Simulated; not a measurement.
**What a trial cell of CdGa2 relaxes into**

Method: DFT PBE, scalar-relativistic, plane waves, PAW. Cutoff 420 eV, Γ-centred k mesh, Gaussian smearing, no spin polarisation in the final step.

CdGa2 was placed on the 3R molybdenite structure type (R3m, No. 160), with Cd in place of Mo, Ga in place of S, at a guessed volume.

```yaml
crystal:
  lattice:
    - [1.60159, 0.92468, 6.20111]
    - [-1.60159, 0.92468, 6.20111]
    - [0.00000, -1.84935, 6.20111]
  atoms:
    - { symbol: Cd, position: [0.00000, 0.00000, 0.00000] }
    - { symbol: Ga, position: [0.74840, 0.74840, 0.74840] }
    - { symbol: Ga, position: [0.58490, 0.58490, 0.58490] }
```

Cell and atoms relax at zero pressure; the relaxation can't lower the symmetry of the start. After a coarse first stage the cell is made exact in the group found at 0.06 Å.

Formation energies are uncorrected and refer to the elements' standard structures at the same level.

Task: Which crystal results?

Result: It keeps R3m (No. 160), but not the shape of the type it started on. Conventional cell: a = 3.002 Å, c = 23.715 Å. Cd has 6 Cd at 3.00 Å and 6 Ga at 3.21–3.23 Å; around Ga on Wyckoff site a (1 atom of the primitive cell) lie 9 Ga at 3.00–3.02 Å and 3 Cd at 3.21 Å; Ga on Wyckoff site a (1 atom of the primitive cell) is coordinated by 9 Ga at 3.00–3.02 Å and 3 Cd at 3.23 Å.

```cif
data_structure
_symmetry_space_group_name_H-M 'R3m:H'
_symmetry_Int_Tables_number 160
_cell_length_a 3.0020
_cell_length_b 3.0020
_cell_length_c 23.7149
_cell_angle_alpha 90.000
_cell_angle_beta 90.000
_cell_angle_gamma 120.000
_cell_volume 185.08
loop_
_atom_site_label
_atom_site_type_symbol
_atom_site_symmetry_multiplicity
_atom_site_Wyckoff_symbol
_atom_site_fract_x
_atom_site_fract_y
_atom_site_fract_z
_atom_site_occupancy
Cd1 Cd 3 a 0.66667 0.33333 0.33297 1
Ga1 Ga 3 a 0.00000 0.00000 0.21913 1
Ga2 Ga 3 a 0.33333 0.66667 0.11461 1
```

Task: What are its volume, energy, density and gap?

Result: The volume per atom is 20.56 Å³. The density is 6.78 g/cm³, the energy over the elements is 0.04 eV/atom and the gap on the 18×18×18 mesh is 0 eV (a metal).

The final run used a 18×18×18 mesh on its 3-atom cell and 0.10 eV smearing. The k mesh leaves about 4 meV/atom of noise in metals. A structure relaxed within its symmetry needn't be a true minimum.

Timing: 5 timed runs behind this (inputs of 2 to 4 atoms) took 9.6 s to 30 min of wall time each (median 28 s), on one thread (processor not recorded). For example: PBE single point, 9.6 s; PBE cell relaxation (2 runs), 1.9 to 30 min each. Launch command of the longest: `dft run input.yaml --threads 1 --pin off --max-ram 2560MiB --backend cpu --events-out ev --progress --plain --runs-dir out`. The times give a sense of scale, and aren't a controlled comparison. The program was a development build.
